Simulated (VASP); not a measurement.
HgSe:

```
Hg Se
1.0
     4.27283    0.00000    0.00000
    -2.13641    3.70038    0.00000
     0.00000    0.00000    9.79874
Hg Se
3 3
Cartesian
  1.4241 0.0000 3.2662
  -0.7121 1.2333 6.5325
  1.4243 2.4670 0.0000
  0.8973 0.0000 8.1656
  -0.4486 0.7771 1.6331
  1.6878 2.9233 4.8994
```

The cell was built by a generator and needn't be a form met in nature.

| Quantity | Value |
| --- | --- |
| Program | VASP 6.6.1 |
| Task | relaxation of cell and atoms |
| Functional | PBE |
| Dispersion | D3(BJ) |
| Potentials or basis | VASP PAW PBE potentials, release 64 (Hg, Se) |
| Cutoff | 600 eV |
| k mesh | 9 × 9 × 3 |
| Occupations | gaussian, width 0.03 eV |
| Spin | no spin polarisation |

At the start: pressure 0.1 GPa; volume 25.82 Å³/atom.

Where does the relaxation end?

Over 21 steps the energy falls by 124.2 meV/atom and the volume is 23.51 Å³/atom (-9.0 %); space group P3_121 (No. 152, to 0.05 Å).

The path:
```
step  energy change (eV)  largest force (eV/Å)  pressure (GPa)  volume (Å³)
   1              0.0000                1.2037            0.06       154.93
   2             -0.3653                0.6085           -2.03       155.07
   3             -0.5161                0.1974           -3.32       155.09
   4             -0.5326                0.0900           -3.64       155.06
   5             -0.6498                0.1817            2.05       139.06
   6             -0.6806                0.1488           -0.03       143.66
   7             -0.6805                0.1495            0.06       143.44
   8             -0.6885                0.1411            0.10       143.23
   9             -0.7048                0.1145            0.22       142.57
  10             -0.7026                0.1651            0.50       141.13
  11             -0.7097                0.1396            0.35       141.91
  12             -0.7168                0.1213           -0.15       142.79
  13             -0.7195                0.0956           -0.89       144.14
  14             -0.7232                0.0822           -0.86       143.94
  15             -0.7324                0.0427           -0.75       143.36
  16             -0.7421                0.0335           -0.47       142.19
  17             -0.7428                0.0581           -0.36       141.81
  18             -0.7443                0.0452           -0.03       141.11
  19             -0.7444                0.0404            0.10       140.86
  20             -0.7448                0.0271            0.05       140.91
  21             -0.7452                0.0069           -0.02       141.03
```

Final structure:
```
Hg Se
1.0
     4.05107    0.00000    0.00000
    -2.02553    3.50833    0.00000
     0.00000    0.00000    9.92300
Hg Se
3 3
Direct
  0.34720 0.00000 0.33333
  0.00000 0.34720 0.66667
  0.65280 0.65280 0.00000
  0.29426 0.00000 0.83333
  0.00000 0.29426 0.16667
  0.70574 0.70574 0.50000
```

Caveat: pairwise dispersion overbinds metals, which lowers pressure and volume.

The PBE+D3(BJ) cell relaxation behind this (6 atoms in its input) took 34 min of wall time on 2 MPI ranks of Intel Xeon Platinum 8175M (Skylake/Cascade Lake). The command was `mpirun -np 2 vasp_std > vasp.out`. The host was shared with other jobs, which can slow a run.
